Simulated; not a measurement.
Calculated gradients around a point defect for MoS2 with Se replacing S

Defect: Se replacing S, neutral cell, 36 atoms; a supercell of MoS2 (space group P6_3/mmc) built from an entry of the Crystallography Open Database (COD), with the ions relaxed around the defect (PBE).

```cif
data_structure
_symmetry_space_group_name_H-M 'P 1'
_symmetry_Int_Tables_number 1
_cell_length_a 9.5070
_cell_length_b 6.3380
_cell_length_c 12.3240
_cell_angle_alpha 90.000
_cell_angle_beta 90.000
_cell_angle_gamma 120.000
_cell_volume 643.10
loop_
_atom_site_label
_atom_site_type_symbol
_atom_site_fract_x
_atom_site_fract_y
_atom_site_fract_z
_atom_site_occupancy
Mo1 Mo 0.11111 0.33333 0.24948 1
Mo2 Mo 0.11096 0.83322 0.24923 1
Mo3 Mo 0.44454 0.33338 0.24931 1
Mo4 Mo 0.44459 0.83347 0.24932 1
Mo5 Mo 0.77770 0.33341 0.24932 1
Mo6 Mo 0.77770 0.83314 0.24934 1
Mo7 Mo 0.22329 0.16538 0.75124 1
Mo8 Mo 0.22336 0.66962 0.75123 1
Mo9 Mo 0.55591 0.16718 0.75209 1
Mo10 Mo 0.55536 0.66627 0.75174 1
Mo11 Mo 0.88665 0.16497 0.75111 1
Mo12 Mo 0.88883 0.66663 0.75139 1
Se13 Se 0.11112 0.33335 0.61135 1
S14 S 0.11108 0.83330 0.62461 1
S15 S 0.44557 0.33333 0.62495 1
S16 S 0.44581 0.83520 0.62499 1
S17 S 0.77667 0.33337 0.62479 1
S18 S 0.77647 0.83149 0.62472 1
S19 S 0.22217 0.16679 0.12264 1
S20 S 0.22221 0.66649 0.12265 1
S21 S 0.55558 0.16670 0.12259 1
S22 S 0.55556 0.66666 0.12261 1
S23 S 0.88896 0.16670 0.12269 1
S24 S 0.88881 0.66663 0.12257 1
S25 S 0.11091 0.33319 0.87576 1
S26 S 0.11099 0.83324 0.87826 1
S27 S 0.44440 0.33337 0.87863 1
S28 S 0.44456 0.83334 0.87855 1
S29 S 0.77818 0.33391 0.87846 1
S30 S 0.77767 0.83298 0.87826 1
S31 S 0.22242 0.16632 0.37590 1
S32 S 0.22244 0.66733 0.37590 1
S33 S 0.55561 0.16674 0.37612 1
S34 S 0.55557 0.66664 0.37613 1
S35 S 0.88842 0.16631 0.37593 1
S36 S 0.88883 0.66662 0.37612 1
```

Atoms are numbered from 1 in the order listed; like atoms form one site, named after its first atom.

The defect sits at fractional position (0.1111, 0.3333, 0.6114).

Level of theory: DFT, r2SCAN, plane waves and PAW, scalar-relativistic, 500 eV cutoff, Γ-centred 3×4×2 k-points, Fermi–Dirac smearing 0.01 eV.

C_Q = eQV_zz/h, which is 24.18 MHz for Q = 1 b and V_zz = 10²¹ V/m²; η = (V_xx − V_yy)/V_zz.

Moments used: Q(95Mo) = -22.00 mb; Q(33S) = -69.40 mb. A dash for C_Q marks nuclei without such a moment.

The last gradient column comes from a run on the pure host: its own cell of 6 atoms at the same lattice, r2SCAN, 12×12×3 k-points, ions relaxed with PBE. Small differences can come from the two k-meshes. The host run has forces up to 0.2 eV/Å, so its positions are off equilibrium and its gradients hang on them.

(1) What gradients do the nuclei at and around the defect feel?

## Answers

(1) The run is not spin-polarised.

| site | atoms alike | distance (Å) | to the next image (Å) | V_zz (10²¹ V/m²) | η | C_Q (MHz) | V_zz (η) in the pure host |
| --- | --- | --- | --- | --- | --- | --- | --- |
| Se | 1 | 0.00 | 6.34 | -8.54 | 0.01 | – | S -5.38 (0.00) |
| Mo7 | 1 | 2.53 | 5.13 | -7.43 | 0.07 | 3.95 | -7.71 (0.00) |
| Mo8 | 1 | 2.53 | 5.13 | -7.42 | 0.07 | 3.95 | -7.71 (0.00) |
| Mo11 | 1 | 2.53 | 6.80 | -7.39 | 0.07 | 3.93 | -7.71 (0.00) |
| S14 | 1 | 3.17 | 3.17 | -5.54 | 0.09 | 9.30 | -5.38 (0.00) |
| S17 | 2 | 3.18 | 5.49 | -5.46 | 0.05 | 9.16 | -5.38 (0.00) |
| S15 | 1 | 3.18 | 5.49 | -5.45 | 0.06 | 9.14 | -5.38 (0.00) |
| S16 | 1 | 3.19 | 5.48 | -5.44 | 0.05 | 9.13 | -5.38 (0.00) |
| S25 | 1 | 3.26 | 7.13 | -5.53 | 0.01 | 9.27 | -5.38 (0.00) |
| S35 | 1 | 3.43 | 7.20 | -5.29 | 0.01 | 8.88 | -5.38 (0.00) |
| S31 | 2 | 3.43 | 5.64 | -5.28 | 0.01 | 8.87 | -5.38 (0.00) |
| Mo12 | 1 | 4.05 | 4.05 | -7.58 | 0.04 | 4.03 | -7.71 (0.00) |
| Mo2 | 3 | 5.47 | 5.47 | -7.72 | 0.00 | 4.11 | -7.71 (0.00) |
| S21 | 1 | 7.73 | 7.73 | -5.39 | 0.01 | 9.04 | -5.38 (0.00) |

The nearest sites are listed, then the nearest (where missing) and the farthest of each element: 14 of 29 sites, with |V_zz| up to 7.73 on the others.

Against the pure host, among the host's own atoms, the gradient tensor moves most on Mo7 at 2.53 Å, by 1.18 along its most changed direction (V_zz from -7.71 to -7.43); on S21, the farthest listed (7.73 Å), it moves by 0.02.

The impurity has 3 Mo at 2.53 Å.

The defect repeats with the cell of 36 atoms, so it feels its images. S14, Mo12, Mo2 and S21 lie about as near to a second image as to the first, so V_zz and η there (zeros too) aren't those beside a lone defect. The shape of the repeated cell lowers the symmetry of the defect's site from 3m to 1, so η and the spread among like neighbours partly reflect the cell. Without spin–orbit coupling (the program notes it for Mo) the gradients can shift by some per cent, and by up to a factor of two as the program warns. At these positions the forces reach 0.3 eV/Å with r2SCAN.

Hardware: 4 threads of Arm Neoverse V2 (aarch64; 8 cores open to the job, memory cap 8.0 GiB, no GPU), a shared host with a load of 0.4 a core. Wall time 2.5 min, CPU time 9.9 min, peak memory 4.7 GiB.
